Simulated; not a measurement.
Level of theory: DFT PBE, scalar-relativistic, plane waves, PAW. Settings: cutoff 420 eV, Γ-centred meshes spaced at most about 0.3 Å⁻¹, and about 0.25 Å⁻¹ or finer for metals (2π included), Gaussian smearing. No spin polarisation.

These are static total energies at zero pressure.

Compare these two cells of Ga₃S₂, each relaxed at this level.

A.

```xyz
5
Lattice="-2.6040 2.6040 3.7297 2.6040 -2.6040 3.7297 2.6040 2.6040 -3.7297" Properties=species:S:1:pos:R:3 pbc="T T T"
Ga    0.0000    2.6040    0.0000
Ga    2.6040    0.0000    0.0000
Ga    0.0000    0.0000    3.7297
S     0.0000    0.0000    6.1248
S     0.0000    0.0000    1.3345
```

B.

```xyz
5
Lattice="4.8377 0.0000 0.0000 -2.4189 4.1896 0.0000 0.0000 0.0000 5.0018" Properties=species:S:1:pos:R:3 pbc="T T T"
Ga    0.0000    2.7931    2.5009
Ga    2.4189    1.3965    2.5009
Ga    0.0000    0.0000    2.5009
S     0.0000    2.7931    0.0000
S     2.4189    1.3965    0.0000
```

Problem. Which is lower in energy, and by how much?

Solution. A is lower, by 180 meV/atom. A has space group I4/mmm (No. 139), 20.2 Å³/atom and no gap on its mesh; B has space group P6/mmm (No. 191), 20.3 Å³/atom and no gap. Counting S atoms around Ga (those within 1.25 times the shortest such distance or 1.15 times the sum of covalent radii, 1.27 where that leaves under three; a plus sign parts nearer from farther groups; the shortest distance is added where it exceeds 1.18 times the sum of covalent radii; a slash parts the counts of unlike sites), A has Ga 2/4+4 from 2.9 Å and B has Ga 2/12 from 3.7 Å. In A, Ga on a site of symmetry mmm has 2 Ga at 2.60 Å and 4 S at 2.93 Å; around Ga on a site of symmetry 4/mmm lie 2 S at 2.40 Å and 4 Ga at 2.60 Å; S is surrounded by 1 Ga at 2.40 Å, 1 S at 2.67 Å and 4 Ga at 2.93 Å. In B, Ga on a site of symmetry -6m2 has 2 S at 2.50 Å and 6 Ga at 2.79 Å; around Ga on a site of symmetry 6/mmm lie 6 Ga at 2.79 Å; S has 2 Ga at 2.50 Å and 3 S at 2.79 Å. Both come from invented guesses. The lowest form computed isn't among them: it has space group P-6m2 (No. 187), 22.0 Å³/atom and lies 70 meV/atom below the best shown.

In I4/mmm, P6/mmm an odd number of electrons in the primitive cell allows no gap without spin; a larger cell or a magnetic state could open one. Cells relaxed within their symmetry can be saddle points. Some types were kept out of the candidates beforehand, so the set may lack a known form.
